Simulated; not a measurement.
## Does the structure type survive?

Computed with an electronic-structure code, DFT PBE, scalar-relativistic, plane waves, PAW. Settings: cutoff 420 eV, Γ-centred meshes no coarser than 0.19 Å⁻¹ for metals and 0.3 Å⁻¹ for insulators (2π included), Gaussian smearing.

Each formula is placed on the named type at a guessed volume, then cell and atoms relax at zero pressure without lowering the symmetry. Keeping the type says nothing about stability against other structures or lower symmetry. Neighbours of unlike kind are counted within 25 % of the shortest distance of their pair. The atoms listed around a site end at a clear gap in distance instead, so their number can differ.

Spin–orbit coupling is left out.

Run without spin polarisation, though moments may exist and would change the cell: Hf2Sc.

(1) Be3S on the Li3N type (P6/mmm, No. 191), with S for N, Be for Li: does the type hold?

(2) Hf2Sc on the 2H molybdenite type (P6_3/mmc, No. 194), with Sc for Mo, Hf for S: does the type hold?

Answers

(1) Yes: a = 3.967 Å, c = 3.989 Å. Be on Wyckoff site b (1 atom of the primitive cell) has 2 S at 1.99 Å; around Be on Wyckoff site c (2 atoms of the primitive cell) lie 3 Be at 2.29 Å and 3 S at 2.29 Å; around S lie 2 Be at 1.99 Å and 6 Be at 2.29 Å.

(2) Only loosely: the neighbours of unlike kind stay the same, but the proportions of the cell change a good deal: a = 3.230 Å, c = 15.304 Å. Hf has 9 Hf at 3.09–3.23 Å and 3 Sc at 3.20 Å; around Sc lie 6 Hf at 3.20 Å and 6 Sc at 3.23 Å.

Cost: 2 runs of about 2.6 core-minutes in all, on Arm Neoverse V2 (shared hosts).